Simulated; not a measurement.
All numbers below come from DFT PBE, scalar-relativistic, plane waves, PAW. All cells share a 420 eV cutoff and Γ-centred k meshes spaced at most about 0.3 Å⁻¹ (about 0.25 or finer for metals, 2π included). No spin polarisation.

These are static total energies at zero pressure.

Two relaxed structures of Ga2SnO2:

A.

```yaml
crystal:
  lattice:
    - [3.08629, 0.00000, 0.00000]
    - [-1.54315, 2.67281, 0.00000]
    - [0.00000, 0.00000, 9.29987]
  atoms:
    - { symbol: Ga, position: [0.00000, 0.00000, 0.00460] }
    - { symbol: Ga, position: [0.66667, 0.33333, 0.31243] }
    - { symbol: Sn, position: [0.33333, 0.66667, 0.59169] }
    - { symbol: O, position: [0.66667, 0.33333, 0.91753] }
    - { symbol: O, position: [0.33333, 0.66667, 0.14375] }
```

B.

```yaml
crystal:
  lattice:
    - [3.17426, 0.00000, 0.00000]
    - [-1.58713, 2.74899, 0.00000]
    - [0.00000, 0.00000, 19.06037]
  atoms:
    - { symbol: Ga, position: [0.66667, 0.33333, 0.38555] }
    - { symbol: Ga, position: [0.66667, 0.33333, 0.11445] }
    - { symbol: Ga, position: [0.33333, 0.66667, 0.88555] }
    - { symbol: Ga, position: [0.33333, 0.66667, 0.61445] }
    - { symbol: Sn, position: [0.00000, 0.00000, 0.75000] }
    - { symbol: Sn, position: [0.00000, 0.00000, 0.25000] }
    - { symbol: O, position: [0.66667, 0.33333, 0.57848] }
    - { symbol: O, position: [0.66667, 0.33333, 0.92152] }
    - { symbol: O, position: [0.33333, 0.66667, 0.42152] }
    - { symbol: O, position: [0.33333, 0.66667, 0.07848] }
```

Problem. Which would you expect to be lower, and how large is the difference?

Solution. B is lower, by 54 meV/atom. A has space group P3m1 (No. 156), 15.3 Å³/atom and no gap on its mesh; B has space group P6_3/mmc (No. 194), 16.6 Å³/atom and no gap. Counting O atoms around Ga and Sn (those within 1.25 times the shortest such distance or 1.15 times the sum of covalent radii; a plus sign parts nearer from farther groups; the shortest distance is added where it is long for a bond; a slash parts the counts of unlike sites), A has Ga 3 from 2.4 Å/3+3, Sn 3+1 from 3.5 Å and B has Ga 3, Sn 6 from 3.7 Å. Both come from invented guesses.

Weakly bound directions are ill-defined at this level, which has no dispersion term (P3m1, P6_3/mmc), and this can change margins and order among such cells. Cells relaxed within their symmetry can be saddle points.
